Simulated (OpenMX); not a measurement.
An input for OpenMX 3.8.5 (CuTe):

CuTe.dat

```
System.CurrrentDirectory             ./
System.Name                          CuTe
DATA.PATH                            ./DFT_DATA13
level.of.stdout                      1
level.of.fileout                     1
Species.Number                       2
<Definition.of.Atomic.Species
  Cu  Cu6.0S-s2p2d1          Cu_CA13S
  Te  Te7.0-s3p2d2           Te_CA13
Definition.of.Atomic.Species>

<Hubbard.U.values
  Cu  1s 0.0 2s 0.0 1p 0.0 2p 0.0 1d 5.0
  Te  1s 0.0 2s 0.0 3s 0.0 1p 0.0 2p 0.0 1d 0.0 2d 0.0
Hubbard.U.values>

Atoms.Number                         1
Atoms.SpeciesAndCoordinates.Unit     FRAC
<Atoms.SpeciesAndCoordinates
    1  Cu    0.0000000000    0.0000000000    0.0000000000   5.800  5.200  off
    2  Te    0.5000000000    0.5000000000    0.5000000000   8.000  8.000  off
Atoms.SpeciesAndCoordinates>

Atoms.UnitVectors.Unit               Ang
<Atoms.UnitVectors
     3.4753036400    0.0000000000    0.0000000000
     0.0000000000    3.4753036400    0.0000000000
     0.0000000000    0.0000000000    3.4753036400
Atoms.UnitVectors>

scf.XcType                           LSDA-CA
scf.SpinPolarization                 on
scf.Hubbard.U                        on
scf.Hubbard.Occupation               onsite
scf.ElectronicTemperature            580.226
scf.energycutoff                     500.0
scf.maxIter                          80
scf.EigenvalueSolver                 band
scf.Kgrid                            7 7 7
scf.Mixing.Type                      rmm-diisk
scf.Init.Mixing.Weight               0.01
scf.Min.Mixing.Weight                0.001
scf.Max.Mixing.Weight                0.2
scf.Mixing.History                   40
scf.Mixing.StartPulay                15
scf.criterion                        1.0e-7
MD.Type                              nomd
Voronoi.charge                       on
Energy.Decomposition                 on
```

Potentials or basis: OpenMX 2013 LDA set, Cu6.0S-s2p2d1, Te7.0-s3p2d2, grid cutoff 500 Ry.

The run is started by

```bash
$ openmx CuTe.dat -nt 1 > CuTe.std
```

Question: Does this run start?

Answer: The run stopped without a result. It printed:

CuTe.std:

```text
*******************************************************
 Welcome to OpenMX   Ver. 3.8.5
 Copyright (C), 2002-2014, T. Ozaki
 OpenMX comes with ABSOLUTELY NO WARRANTY.
 This is free software, and you are welcome to
 redistribute it under the constitution of the GNU-GPL.
*******************************************************

Format error for Atoms.SpeciesAndCoordinates
Automatic determination of Kerker_factor:   0.522614827165
errors in the inputfile
```

The OpenMX run behind this (2 atoms in its input) lasted 0.01 s of wall time on one thread of Arm Neoverse V1. The host was shared with other jobs.
